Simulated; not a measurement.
# AlGaP2: a closer look at a trial structure, part 2 of 3

Aim: for this structure of AlGaP2, see whether it has a gap, which orbitals make up the states near it and how charge is shared, tighten the relaxation, compute its phonons and locate the band edges and the effective masses.

DFT PBE, scalar-relativistic, plane waves, PAW. Earlier steps stand in the parts before.

## 4. Tight relaxation for the response runs, on the response runs' mesh and smearing

The input, input.yaml:

```yaml
crystal:
  lattice:
    - [1.947132874, 1.124177689, 6.359377389]
    - [-1.947132874, 1.124177689, 6.359377389]
    - [0.0, -2.248355378, 6.359377389]
  atoms:
    - { symbol: Al, position: [0.4998440345, 0.4998440345, 0.4998440345] }
    - { symbol: Ga, position: [9.70573e-05, 9.70573e-05, 9.70573e-05] }
    - { symbol: P, position: [0.624726149, 0.624726149, 0.624726149] }
    - { symbol: P, position: [0.1253327592, 0.1253327592, 0.1253327592] }
basis:
  ecutwfc: 420
kpoints:
  mp_grid: { grid: [12, 12, 12] }
hamiltonian:
  xc: pbe
scf:
  occupations: { method: fixed }
output:
  forces: true
  stress: true
  eigenvalues: true
relax:
  adjacent_minimum: "off"
  f_tol: 0.001
  max_steps: 60
  cell: { stress_tol: 0.01 }
```

On the command line:

```bash
dft run input.yaml --threads 1 --pin off --max-ram 2560MiB --backend cpu --events-out ev --progress --plain --runs-dir out
```

What it wrote:

```text
Warning: RAYON_NUM_THREADS=1 ignored (pool sized by the plan → 1); use --threads N
basis.fft_grid_basis auto: the FFT boxes are laid along the combinations [[1, 0, -1], [0, 1, -1], [0, 0, 1]] of the cell's own vectors, 3.894, 3.894 and 6.745 Å long. The dense box has 27×27×48 points. Along the cell's own vectors, as sized, it would have 48×48×48, 3.16 times as many. Of the 6 symmetry operations that the crystal satisfies within crystal.symmetry.tolerance (time reversal apart; of a slab, those that keep its plane) the dense box along the cell's own vectors carries 6, and the one as laid loses 4 of those. basis.fft_grid_basis: typed keeps the cell's own vectors: state it where this run's energies or levels are differenced outside the engine with another run's, or held beside a run that keeps those vectors.
Engine: dft, aarch64-unknown-linux-gnu
Pseudopotentials: kind: paw
Pseudopotential: Al, paw, valence charge 3, recommended cutoff 420 eV (normal), Al.paw
Pseudopotential: Ga, paw, valence charge 13, recommended cutoff 420 eV (normal), Ga.paw
Pseudopotential: P, paw, valence charge 5, recommended cutoff 420 eV (normal), P.paw
Functional definition: PBE
  parameter kappa = 0.804
  parameter beta = 0.06672455060314922
  exchange = pbe_x(kappa = kappa, mu = beta*pi^2/3)
  correlation = pbe_c(beta = beta)
Crystal: 4 atoms, lattice volume = 83.521 Å³
Basis set: ecut = 420 eV, 1665 PW (Γ), FFT grids on a1−a3, a2−a3, a3, exchange–correlation on 54×54×96 points (8 copies of the dense FFT grid, shifted against one another)
Bands: 17, of which v1, the nominal top of the filled ones, is band 13 counted from 1 (12 counted from 0)
Symmetry: 6 space group operations
Space group: R3m (ITA 160), of the structure as read, at distance tolerance 4.4e-5 Å
k-points: 189 of 1728 (time reversal used)
Non-local potential: Al, projectors of the file, l = 0: 2, l = 1: 2, l = 2: 1
Non-local potential: Ga, projectors of the file, l = 0: 2, l = 1: 2, l = 2: 3, l = 3: 1
Non-local potential: P, projectors of the file, l = 0: 2, l = 1: 2, l = 2: 2
PAW form: soft (Blöchl's): semilocal exchange-correlation on the pseudo side does not see the compensation charge
PAW one-centre angular grid: Al, 110 points (default); XC on 64 Gauss nodes
PAW one-centre angular grid: Ga, 590 points (default); XC on 64 Gauss nodes
PAW one-centre angular grid: P, 110 points (default); XC on 64 Gauss nodes
Initial density: superposition of atomic densities (neutral atoms: chi_scale 0, normalization atom), corrected by the library's trained network
Initial wavefunctions: pseudopotential atomic-orbital guess
Functional: x = pbe(κ = 0.804, μ = 0.2195149727645171), c = pbe(β = 0.06672455060314922)
SCF iter   1: F=—  HF=-5833.997409 eV  |F-HF|=—  |Δ(HF+E_count)|=         —  Δρ=1.50e-3  dr2=3.83e-3  ethr=1.77e-3  ⟨swp⟩=5.1  Hψ=15795  notcnv=0  defer=361
preconditioner: auto → none  [insulator: Δε(μ)=1.608 eV  Ē_g=12.168 eV  n_scr=16 (ndim 8)  ℏωp=20.7 eV  f_vac=0.000  ε∞_Penn≈3.9]
SCF iter   2: F=—  HF=-5833.994905 eV  |F-HF|=—  |Δ(HF+E_count)|=   2.50e-3  Δρ=8.71e-4  dr2=7.59e-4  ethr=1.47e-5  ⟨swp⟩=3.0  Hψ=8339  notcnv=0  defer=378
SCF iter   3: F=—  HF=-5833.994747 eV  |F-HF|=—  |Δ(HF+E_count)|=   1.57e-4  Δρ=3.04e-4  dr2=1.03e-4  ethr=2.92e-6  ⟨swp⟩=2.0  Hψ=6082  notcnv=0  defer=377
SCF iter   4: F=—  HF=-5833.994800 eV  |F-HF|=—  |Δ(HF+E_count)|=   5.23e-5  Δρ=1.43e-4  dr2=4.29e-5  ethr=3.97e-7  ⟨swp⟩=2.3  Hψ=4831  notcnv=0  defer=371
SCF iter   5: F=—  HF=-5833.994830 eV  |F-HF|=—  |Δ(HF+E_count)|=   3.07e-5  Δρ=5.29e-5  dr2=2.71e-6  ethr=1.65e-7  ⟨swp⟩=3.0  Hψ=5902  notcnv=0  defer=351
SCF iter   6: F=—  HF=-5833.994833 eV  |F-HF|=—  |Δ(HF+E_count)|=   2.74e-6  Δρ=1.62e-5  dr2=1.70e-7  ethr=1.04e-8  ⟨swp⟩=2.3  Hψ=4994  notcnv=0  defer=352
SCF iter   7: F=-5833.994833 eV  HF=-5833.994833 eV  |F-HF|=1.28e-8  |Δ(HF+E_count)|=   3.57e-7  Δρ=5.46e-6  dr2=3.54e-8  ethr=3.85e-10  ⟨swp⟩=9.7  Hψ=21060  notcnv=0
SCF 1 converged in 7 iterations: F = -5833.994833 eV  dr2 = 3.54e-8
relax step   1: F+E_penalty+E_count = -5833.99483336 eV  Δ(F+E_penalty+E_count) = +0.000e0 eV  max|allowed force component| = 4.634e-3 eV/Å  Δτ_max = 0.0000 Å  P = +0.019 GPa  Ω = 83.521 Å³  (7 SCF iters, dr2 threshold 1.00e-7 eV, accepted)
Crystal: 4 atoms, lattice volume = 83.536 Å³
Initial density: handed on by an earlier stage of this run
Initial wavefunctions: those handed on with the density
iter 1 solved again at ethr=2.22e-9 eV; its pass at ethr=3.10e-3 eV (dr2=5.77e-7 eV) is discarded
SCF iter   1: F=—  HF=-5833.994803 eV  |F-HF|=—  |Δ(HF+E_count)|=         —  Δρ=3.38e-5  dr2=7.41e-7  ethr=2.22e-9  ⟨swp⟩=3.0  Hψ=17038  notcnv=0  defer=8
preconditioner: auto → none  [insulator: Δε(μ)=1.620 eV  Ē_g=12.162 eV  n_scr=16 (ndim 8)  ℏωp=20.7 eV  f_vac=0.000  ε∞_Penn≈3.9]
SCF iter   2: F=—  HF=-5833.994833 eV  |F-HF|=—  |Δ(HF+E_count)|=   3.08e-5  Δρ=1.53e-5  dr2=1.12e-7  ethr=2.22e-9  ⟨swp⟩=2.0  Hψ=4642  notcnv=0  defer=8
SCF iter   3: F=—  HF=-5833.994833 eV  |F-HF|=—  |Δ(HF+E_count)|=   2.33e-8  Δρ=4.36e-6  dr2=2.91e-8  ethr=4.31e-10  ⟨swp⟩=2.1  Hψ=4774  notcnv=0  defer=8
SCF iter   4: F=—  HF=-5833.994833 eV  |F-HF|=—  |Δ(HF+E_count)|=   4.48e-9  Δρ=1.36e-6  dr2=1.43e-9  ethr=1.12e-10  ⟨swp⟩=2.1  Hψ=4446  notcnv=0  defer=8
SCF iter   5: F=-5833.994833 eV  HF=-5833.994833 eV  |F-HF|=2.28e-10  |Δ(HF+E_count)|=  8.15e-10  Δρ=4.72e-7  dr2=4.42e-10  ethr=5.16e-12  ⟨swp⟩=7.9  Hψ=18666  notcnv=0
SCF 2 converged in 5 iterations: F = -5833.994833 eV  dr2 = 4.42e-10
relax step   2: F+E_penalty+E_count = -5833.99483338 eV  Δ(F+E_penalty+E_count) = -1.645e-8 eV  max|allowed force component| = 6.045e-4 eV/Å  Δτ_max = 0.0004 Å  P = +0.005 GPa  Ω = 83.536 Å³  energy of the carried Pulay correction = -3.180e-6 eV  (5 SCF iters, dr2 threshold 1.34e-9 eV, accepted)
Crystal: 4 atoms, lattice volume = 83.541 Å³
iter 1 solved again at ethr=2.56e-10 eV; its pass at ethr=3.10e-3 eV (dr2=6.67e-8 eV) is discarded
SCF iter   1: F=—  HF=-5833.994802 eV  |F-HF|=—  |Δ(HF+E_count)|=         —  Δρ=8.51e-6  dr2=7.56e-8  ethr=2.56e-10  ⟨swp⟩=3.0  Hψ=17179  notcnv=0
preconditioner: auto → none  [insulator: Δε(μ)=1.619 eV  Ē_g=12.162 eV  n_scr=16 (ndim 8)  ℏωp=20.7 eV  f_vac=0.000  ε∞_Penn≈3.9]
SCF iter   2: F=—  HF=-5833.994833 eV  |F-HF|=—  |Δ(HF+E_count)|=   3.08e-5  Δρ=3.39e-6  dr2=1.23e-8  ethr=2.56e-10  ⟨swp⟩=2.0  Hψ=4726  notcnv=0
SCF iter   3: F=—  HF=-5833.994833 eV  |F-HF|=—  |Δ(HF+E_count)|=  6.03e-10  Δρ=1.83e-6  dr2=7.31e-9  ethr=4.71e-11  ⟨swp⟩=3.1  Hψ=6048  notcnv=0
SCF iter   4: F=-5833.994833 eV  HF=-5833.994833 eV  |F-HF|=3.55e-11  |Δ(HF+E_count)|=   1.49e-9  Δρ=7.05e-7  dr2=2.33e-10  ethr=2.24e-12  ⟨swp⟩=5.8  Hψ=19421  notcnv=0
SCF 3 converged in 4 iterations: F = -5833.994833 eV  dr2 = 2.33e-10
relax step   3: F+E_penalty+E_count = -5833.99483268 eV  Δ(F+E_penalty+E_count) = +7.032e-7 eV  max|allowed force component| = 2.439e-4 eV/Å  Δτ_max = 0.0001 Å  P = +0.000 GPa  Ω = 83.541 Å³  energy of the carried Pulay correction = -4.253e-6 eV  (4 SCF iters, dr2 threshold 5.82e-10 eV, accepted)
Initial wavefunctions: pseudopotential atomic-orbital guess (no wavefunctions were taken with the density)
iter 1 solved again at ethr=3.80e-7 eV; its pass at ethr=3.10e-3 eV (dr2=9.87e-5 eV) is discarded
SCF iter   1: F=—  HF=-5833.994804 eV  |F-HF|=—  |Δ(HF+E_count)|=         —  Δρ=1.49e-6  dr2=1.02e-9  ethr=3.80e-7  ⟨swp⟩=3.3  Hψ=24769  notcnv=0  defer=377
eigensolver tolerance schedule: the retry pair's looser diagonalisation over-reported the residual by 97041.37 of it (diagonalisation noise at an unbounded share of the residual, at the tolerance the schedule requests for it); recorded, not acted on — ethr = c·dr2/N_el stays at c = 1.0e-1
SCF iter   2: F=—  HF=-5833.994835 eV  |F-HF|=—  |Δ(HF+E_count)|=   3.10e-5  Δρ=1.44e-6  dr2=1.36e-9  ethr=3.91e-12  ⟨swp⟩=4.5  Hψ=9209  notcnv=0  defer=364
SCF iter   3: F=—  HF=-5833.994835 eV  |F-HF|=—  |Δ(HF+E_count)|=  6.08e-10  Δρ=7.40e-7  dr2=2.67e-10  ethr=3.91e-12  ⟨swp⟩=2.1  Hψ=5510  notcnv=0  defer=364
SCF iter   4: F=—  HF=-5833.994835 eV  |F-HF|=—  |Δ(HF+E_count)|=  2.09e-11  Δρ=1.70e-7  dr2=1.60e-11  ethr=1.03e-12  ⟨swp⟩=2.0  Hψ=5652  notcnv=0  defer=364
SCF iter   5: F=—  HF=-5833.994835 eV  |F-HF|=—  |Δ(HF+E_count)|=  6.37e-12  Δρ=6.61e-8  dr2=1.20e-11  ethr=1.00e-12  ⟨swp⟩=1.5  Hψ=4348  notcnv=0  defer=364
SCF iter   6: F=-5833.994835 eV  HF=-5833.994835 eV  |F-HF|=1.82e-12  |Δ(HF+E_count)|=  5.46e-12  Δρ=1.84e-8  dr2=5.77e-13  ethr=1.00e-12  ⟨swp⟩=10.8  Hψ=23977  notcnv=0
SCF 4 converged in 6 iterations: F = -5833.994835 eV  dr2 = 5.77e-13
relax step   4: F+E_penalty+E_count = -5833.99483499 eV  Δ(F+E_penalty+E_count) = -2.310e-6 eV  max|allowed force component| = 2.452e-4 eV/Å  Δτ_max = 0.0000 Å  P = +0.000 GPa  Ω = 83.541 Å³  stress off target by 1.04e-3 GPa  SCF on the basis re-selected at this cell (its energy is not comparable with the rows above)  (6 SCF iters)
basis re-selected at this cell: Δ(F+E_penalty+E_count) = -2.310e-6 eV, ΔP = +0.000 GPa vs the last step (what re-selecting the basis moved, of the pressure what is left beyond the Pulay correction that the steps carried, after the strain that the cell walked since its last selection, with what the two solves' SCF thresholds leave and, on support functions, any second-order correction that the steps lacked; it is no measure of the basis error at this ecutwfc). This SCF's stress stands 1.04e-3 GPa from its target on what of the cell is left free (relax.cell.stress_tol is 1.00e-2 GPa) and its largest allowed force component is 2.45e-4 eV/Å (relax.f_tol is 1.00e-3 eV/Å): within both
SCF converged after 6 iterations
Free energy (F): -5833.994835 eV
Harris-Foulkes:  -5833.994835 eV  (|F-HF|=1.82e-12)
Internal energy: -5833.994835 eV  (E = F + TS)
E sigma→0 (E₀):  -5833.994835 eV
Fermi energy:    5.756411 eV
--- Per-component energies (eV) ---
  E_band       = -68.078779
  E_kinetic    = 278.444519
  E_local      = -2666.375903  (includes V_loc(G=0)·N_el)
  E_nonlocal   = 503.392535
  E_hartree    = 1227.696644
  E_xc         = -231.504730
  E_vxc        = -208.021205  (∫ρ·V_xc dr)
  E_paw        = -3595.544358  (= ΣΔE_a)
  E_vpaw       = -430.911956  (= ΣTr[D̂ρ^β])
  E_aug_tail   = -0.000096  (compensation charges beyond the density's cutoff)
  E_ewald      = -1350.103445
  E_smearing   = -0.000000  (= −TS)
  E_closure    = -0.000000  (closes the sum)
  Σ components = -5833.994835   (vs F -5833.994835, Δ=0.00e0)
--- Forces (eV/Å), atoms counted from 1 ---
  atom   1  Al     0.00000000     0.00000000    -0.00024518
  atom   2  Ga     0.00000000     0.00000000    -0.00012146
  atom   3  P     -0.00000000     0.00000000     0.00023443
  atom   4  P     -0.00000000     0.00000000     0.00013211
  max |Σ_I F_I| component: 8.70e-8 eV/Å
--- Stress (GPa, compression-positive) ---
       -0.000342       0.000000       0.000000
        0.000000      -0.000342       0.000000
        0.000000       0.000000       0.001043
  P = ⅓ Tr σ = 0.0001 GPa (0.001 kbar)
--- Band table (eV; the first three rows and the last of 189) ---
  k-point 0: bands = ["-8.5675", "-8.5190", "-8.5190", "-8.4427", "-8.4427", "-6.0796", "-4.2561", "-0.1901", "4.8134", "4.8134", "5.7306", "5.7564", "5.7564", "7.4972", "8.5075", "9.9483", "9.9483"]
  k-point 1: bands = ["-8.5673", "-8.5209", "-8.5167", "-8.4439", "-8.4424", "-6.0048", "-4.2076", "-0.1319", "4.3043", "4.7279", "5.1113", "5.5970", "5.6331", "8.0430", "8.9153", "9.8302", "10.1850"]
  k-point 2: bands = ["-8.5687", "-8.5240", "-8.5107", "-8.4471", "-8.4414", "-5.7844", "-4.0711", "0.0228", "3.3292", "3.9945", "4.5194", "5.2235", "5.3270", "8.6238", "9.2910", "9.7039", "10.5754"]
  k-point 188: bands = ["-8.5684", "-8.5190", "-8.5190", "-8.4426", "-8.4426", "-5.5574", "-5.1849", "1.9955", "2.5759", "5.0591", "5.0591", "5.3593", "5.3593", "8.0350", "8.7191", "10.5942", "10.5942"]
--- Relaxed structure (3 steps of the walk, 3 accepted, 1 SCFs on fresh bases) ---
  F+E_penalty+E_count = -5833.99483499 eV   max|allowed force component| = 2.452e-4 eV/Å   (the final SCF, on the basis selected at the relaxed cell)
  cell:  # Å, volume = 83.5412 Å³
    - [1.9474331802221905, 1.12435107083009, 6.358945091330353]
    - [-1.9474331802221905, 1.12435107083009, 6.358945091330353]
    - [-3.3131734865827e-20, -2.2487021416601807, 6.358945091330353]
  atoms:
    - { symbol: Al, position: [0.4998292502817328, 0.4998292502817328, 0.49982925028173275] }
    - { symbol: Ga, position: [8.341721993039017e-5, 8.341721993039016e-5, 8.341721993039016e-5] }
    - { symbol: P, position: [0.6247426321684428, 0.6247426321684428, 0.624742632168443] }
    - { symbol: P, position: [0.12534470032989384, 0.12534470032989384, 0.12534470032989384] }
```

Wall time 2.3 min (1 thread of Arm Neoverse V1, shared host); peak memory 0.58 GiB.

Relaxation path:

```csv
step,E - E(step 1) (eV/cell),largest force component (eV/Å),pressure (GPa),volume (Å³)
1,0.0000,0.0046,0.02,83.52
2,0.0000,0.0006,0.00,83.54
3,0.0000,0.0002,0.00,83.54
4,0.0000,0.0002,0.00,83.54
```

Step 1 is the start. Step 4 repeats the geometry before it on a plane-wave basis chosen anew for that cell, so its energy need not be comparable with the rows above.

Lengths and angles in the start's conventional setting:

|  | before | after | change |
| --- | --- | --- | --- |
| a (Å) | 3.894 | 3.895 | 0.0 % |
| b (Å) | 3.894 | 3.895 | 0.0 % |
| c (Å) | 19.078 | 19.077 | 0.0 % |
| volume (Å³/atom) | 20.88 | 20.89 | 0.0 % |
| shortest distance (Å) | 2.382 | 2.382 | 0.0 % |
| space group (0.01 Å) | R3m | R3m | same |

Forces and stress were held to the start's 6 operations: a distortion of lower symmetry was not tested.

## 5. Changed: xc rpbe

The input, input.yaml:

```yaml
crystal:
  lattice:
    - [1.9474331802, 1.1243510708, 6.3589450913]
    - [-1.9474331802, 1.1243510708, 6.3589450913]
    - [0.0, -2.2487021417, 6.3589450913]
  atoms:
    - { symbol: Al, position: [0.4998292503, 0.4998292503, 0.4998292503] }
    - { symbol: Ga, position: [8.34172e-05, 8.34172e-05, 8.34172e-05] }
    - { symbol: P, position: [0.6247426322, 0.6247426322, 0.6247426322] }
    - { symbol: P, position: [0.1253447003, 0.1253447003, 0.1253447003] }
basis:
  ecutwfc: 420
kpoints:
  mp_grid: { grid: [12, 12, 12] }
hamiltonian:
  xc: rpbe
scf:
  occupations: { method: fixed }
output:
  forces: true
  eigenvalues: true
  stress: true
```

On the command line:

```bash
dft run input.yaml --threads 1 --pin off --max-ram 2560MiB --backend cpu --events-out ev --progress --plain --runs-dir out
```

What it wrote, shortened:

```text
Warning: RAYON_NUM_THREADS=1 ignored (pool sized by the plan → 1); use --threads N
[...]
Pseudopotentials: kind: paw
Pseudopotential: Al, paw, valence charge 3, recommended cutoff 420 eV (normal), Al.paw
Pseudopotential: Ga, paw, valence charge 13, recommended cutoff 420 eV (normal), Ga.paw
Pseudopotential: P, paw, valence charge 5, recommended cutoff 420 eV (normal), P.paw
Functional definition: RPBE
[...]
Crystal: 4 atoms, lattice volume = 83.541 Å³
[...]
  atom   4  P     -0.00000000    -0.00000000     0.02427054
[...]
--- Stress (GPa, compression-positive) ---
        1.803682       0.000000      -0.000000
        0.000000       1.803682      -0.000000
       -0.000000      -0.000000       1.808267
  P = ⅓ Tr σ = 1.8052 GPa (18.052 kbar)
--- Band table (eV; the first three rows and the last of 189) ---
  k-point 0: bands = ["-8.4520", "-8.4034", "-8.4034", "-8.3269", "-8.3269", "-5.9656", "-4.1518", "-0.0599", "4.9035", "4.9035", "5.8202", "5.8460", "5.8460", "7.6936", "8.7242", "10.0760", "10.0760"]
[...]
```

Wall time 33 s (1 thread of Arm Neoverse V1, shared host); peak memory 0.55 GiB.

| run | ending | energy change | pressure (GPa) | gap (eV) | force (eV/Å) | cycles | time |
| --- | --- | --- | --- | --- | --- | --- | --- |
| step 4 | converged | - | 0.0 | 1.62 | 0.00 | 22 | 2.3 min |
| variant | converged | not comparable | 1.8 | 1.71 | 0.03 | 8 | 33 s |

Total energies don't compare across a change of functional; the pressure goes from 0.0 to 1.8 GPa, the gap on the mesh goes from 1.62 to 1.71 eV and the largest force goes from 0.00 to 0.03 eV/Å. At this fixed cell a higher pressure means that this functional prefers a larger volume than the reference.

(Continued in part 3 of 3.)
